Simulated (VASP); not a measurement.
A run of VASP 6.6.1 is set up as follows.

File INCAR:

```
PREC = Accurate
ENCUT = 500
EDIFF = 1E-6
ISMEAR = 0
SIGMA = 0.01
LREAL = False
LASPH = True
NELM = 120
ALGO = Normal
ISIF = 2
LWAVE = False
LCHARG = False
GGA = PE
NBANDS = 16
GGA_COMPAT = False
```

File KPOINTS:

```
regular mesh
0
Gamma
  8 8 8
```

POSCAR

```
CdTe
1.0
    0.0000000000      3.3086870015      3.3086870015
    3.3086870015      0.0000000000      3.3086870015
    3.3086870015      3.3086870015      0.0000000000
Cd Te
1 1
Direct
    0.0000000000      0.0000000000      0.0000000000
    0.2500000000      0.2500000000      0.2500000000
```

Potentials or basis: VASP PAW PBE potentials, release 64 (Cd, Te).

Run with:

```bash
$ cat potpaw_PBE.64/Cd/POTCAR potpaw_PBE.64/Te/POTCAR > POTCAR
$ mpirun -np 1 vasp_std > vasp.out
```

(1) What does it give for the band gap on the k mesh?

(2) Predict the pressure.

## Answers

(1) 0.58 eV.

(2) 0.1 GPa.

Caveat: semilocal functionals underestimate gaps, and a narrow one can read as zero; spin-orbit coupling is left out, which moves the levels of the heavy elements.

**The experiment to reproduce.**

From a printed reference work, data compilation, for a bulk crystal of CdTe at 0 K: band gap 1.607 eV.

Measured gap of CdTe: 1.607 eV (0 K; a printed reference work, data compilation). This calculation gives 0.58 eV (-1.02 eV). So large a miss can be the level of theory's own, or it may mean another phase, state or a wrong row. Spin-orbit coupling on Cd, Te is left out. The value is that of PBE, without temperature or zero-point motion. Semilocal functionals fall short of measured gaps as a rule.

The PBE single point behind this (2 atoms in its input) took 31 s (wall time) on one MPI rank of Intel Xeon 8481C. The host was shared with other jobs.
